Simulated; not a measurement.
An input:

```yaml
crystal:
  lattice:
    - [0.0, 2.1326651032, 2.1326651032]
    - [2.1326651032, 0.0, 2.1326651032]
    - [2.1326651032, 2.1326651032, 0.0]
  atoms:
    - { symbol: Ti, position: [0.0, 0.0, 0.0] }
hamiltonian:
  xc: rpbe
  pseudopotentials:
    kind: paw
    paw:
      Ti: "pseudopotentials/Ti.paw"
basis:
  ecutwfc: 420
  fft_grid_basis: typed
kpoints:
  mp_grid: { grid: [15, 15, 15], shift: [0, 0, 0] }
magnetization:
  spin_polarized: false
scf:
  occupations: { method: fermi_dirac, width: 0.1 }
  lower_state_search: "off"
output:
  stress: true
  write_density: true
  write_potential: true
  elf: true
  volumetric_format: npy
```

Output

```
Engine: dft, aarch64-unknown-linux-gnu
Pseudopotentials: kind: paw
Pseudopotential: Ti, paw, valence charge 12, recommended cutoff 420 eV (normal) 
Functional definition: RPBE
  parameter kappa = 0.804
  parameter beta = 0.06672455060314922
  exchange = rpbe_x(kappa = kappa, mu = beta*pi^2/3)
  correlation = pbe_c(beta = beta)
Crystal: 1 atoms, lattice volume = 19.400 Å³
Basis set: ecut = 420 eV, 339 PW (Γ)
Bands: 10, of which v1, the nominal top of the filled ones, is band 6 counted from 1 (5 counted from 0)
Symmetry: 48 space group operations
Space group: Fm-3m (ITA 225), of the structure as read, at distance tolerance 2.7e-5 Å
k-points: 120 of 3375
Non-local potential: Ti, projectors of the file, l = 0: 3, l = 1: 2, l = 2: 3, l = 3: 1
PAW form: soft (Blöchl's): semilocal exchange-correlation on the pseudo side does not see the compensation charge
PAW frozen core: Ti, regenerated for the run's functional, and the local potential with it (the file was generated under x = pbe(κ = 0.804, μ = 0.2195149727645171), c = pbe(β = 0.06672455060314922))
PAW one-centre angular grid: Ti, 590 points (default); XC on 64 Gauss nodes
Initial density: superposition of atomic densities (neutral atoms: chi_scale 0, normalization atom), corrected by the library's trained network
Initial wavefunctions: pseudopotential atomic-orbital guess
Functional: x = rpbe, c = pbe(β = 0.06672455060314922)
SCF iter   1: F=—  HF=-2503.976644 eV  |F-HF|=—  |Δ(HF+E_count)|=         —  Δρ=2.54e-3  dr2=1.06e-3  ethr=1.77e-3  ⟨swp⟩=4.3  Hψ=6244  notcnv=0
SCF iter   2: F=—  HF=-2503.976740 eV  |F-HF|=—  |Δ(HF+E_count)|=   9.61e-5  Δρ=1.36e-3  dr2=1.32e-4  ethr=8.85e-6  ⟨swp⟩=2.1  Hψ=2632  notcnv=0
SCF iter   3: F=—  HF=-2503.976875 eV  |F-HF|=—  |Δ(HF+E_count)|=   1.35e-4  Δρ=6.26e-4  dr2=4.02e-5  ethr=1.10e-6  ⟨swp⟩=2.9  Hψ=2032  notcnv=0
SCF iter   4: F=—  HF=-2503.976932 eV  |F-HF|=—  |Δ(HF+E_count)|=   5.67e-5  Δρ=6.11e-5  dr2=6.30e-7  ethr=3.35e-7  ⟨swp⟩=3.0  Hψ=2041  notcnv=0
iter 5 did not close the SCF: its close was put off for the readings that it lacked (scf_convergence_deferred on its scf_iter line)
SCF iter   5: F=-2503.976932 eV  HF=-2503.976932 eV  |F-HF|=5.70e-8  |Δ(HF+E_count)|=   6.88e-8  Δρ=1.95e-5  dr2=8.03e-8  ethr=5.25e-9  ⟨swp⟩=2.5  Hψ=1782  notcnv=0
SCF iter   6: F=-2503.976932 eV  HF=-2503.976932 eV  |F-HF|=6.63e-9  |Δ(HF+E_count)|=   1.42e-8  Δρ=6.38e-6  dr2=8.91e-9  ethr=6.69e-10  ⟨swp⟩=4.8  Hψ=5679  notcnv=0
SCF 1 converged in 6 iterations: F = -2503.976932 eV  dr2 = 8.91e-9
SCF converged after 6 iterations
Free energy (F): -2503.976932 eV
Harris-Foulkes:  -2503.976932 eV  (|F-HF|=6.63e-9)
Internal energy: -2503.913600 eV  (E = F + TS)
E sigma→0 (E₀):  -2503.945266 eV
Entropy (-TS):   -0.063332 eV (-63.332 meV/atom)
Fermi energy:    11.713668 eV
--- Per-component energies (eV) ---
  E_band       = -177.802119
  E_kinetic    = 269.876200
  E_local      = -871.951640  (includes V_loc(G=0)·N_el)
  E_nonlocal   = 6.978792
  E_hartree    = 353.931489
  E_xc         = -96.777655
  E_vxc        = -120.682705  (∫ρ·V_xc dr)
  E_paw        = -1051.475505  (= ΣΔE_a)
  E_vpaw       = -169.889318  (= ΣTr[D̂ρ^β])
  E_aug_tail   = 0.000125  (compensation charges beyond the density's cutoff)
  E_ewald      = -1114.443135
  E_core_change = -0.052270  (= ΣΔE_core)
  E_smearing   = -0.063332  (= −TS)
  E_closure    = 0.000000  (closes the sum)
  Σ components = -2503.976932   (vs F -2503.976932, Δ=0.00e0)
--- Stress (GPa, compression-positive) ---
       -6.756258      -0.000000       0.000000
       -0.000000      -6.756258       0.000000
       -0.000000       0.000000      -6.756258
  P = ⅓ Tr σ = -6.7563 GPa (-67.563 kbar)
--- Band table (eV; the first three rows and the last of 120) ---
  k-point 0: bands = ["-45.3009", "-21.2099", "-21.2099", "-21.2099", "5.8979", "12.5251", "12.5251", "12.5251", "13.9394", "13.9394"]
  k-point 1: bands = ["-45.2976", "-21.2303", "-21.2126", "-21.2126", "6.0276", "12.4492", "12.5698", "12.5698", "13.9119", "13.9119"]
  k-point 2: bands = ["-45.2884", "-21.2877", "-21.2201", "-21.2201", "6.4061", "12.2480", "12.6776", "12.6776", "13.8608", "13.8608"]
  k-point 119: bands = ["-45.2002", "-21.5192", "-21.4983", "-21.3735", "10.4429", "11.1984", "11.5160", "13.6446", "15.0135", "18.9052"]
```

The RPBE equation of state behind this took 1.2 s (wall time) on 2 threads of Arm Neoverse V1. The host was shared, and the program was a development build.
